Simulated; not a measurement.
KZnI3 (R3) at 2 levels of theory

One geometry, relaxed with PBE; plane waves with PAW potentials, scalar-relativistic. No spin polarisation. Gaps are the least over mesh and band path; pressure is positive in compression.

```yaml
crystal:
  lattice:
    - [3.98667, 2.30171, 4.82883]
    - [-3.98667, 2.30171, 4.82883]
    - [0.00000, -4.60341, 4.82883]
  atoms:
    - { symbol: K, position: [0.99442, 0.99442, 0.99442] }
    - { symbol: Zn, position: [0.49378, 0.49378, 0.49378] }
    - { symbol: I, position: [0.49513, 0.81182, 0.17375] }
    - { symbol: I, position: [0.17375, 0.49513, 0.81182] }
    - { symbol: I, position: [0.81182, 0.17375, 0.49513] }
```

```
level  cutoff (eV)  k mesh  gap (eV)  pressure (GPa)
  PBE          420   6×6×6      3.23             0.0
```

Task: What comes out on the same cell with r2SCAN?

Result:
```tsv
level	cutoff (eV)	k mesh	gap (eV)	pressure (GPa)
r2SCAN	500	6×6×6	3.76	-0.5
```

Spin-orbit coupling matters for the bands of heavy elements and is left out.

The cell was found from a structure generator's guess, not taken from experiment.

Wall time of the runs with 5 atoms in the input, where recorded: PBE cell relaxation (2 runs), 44 s to 9.2 min each; PBE single point, 5.6 min; r2SCAN single point, 8.8 min. They ran on one thread of Arm Neoverse V2. Each time covers all that its run computed. The hosts were shared with other jobs. The program was a development build.
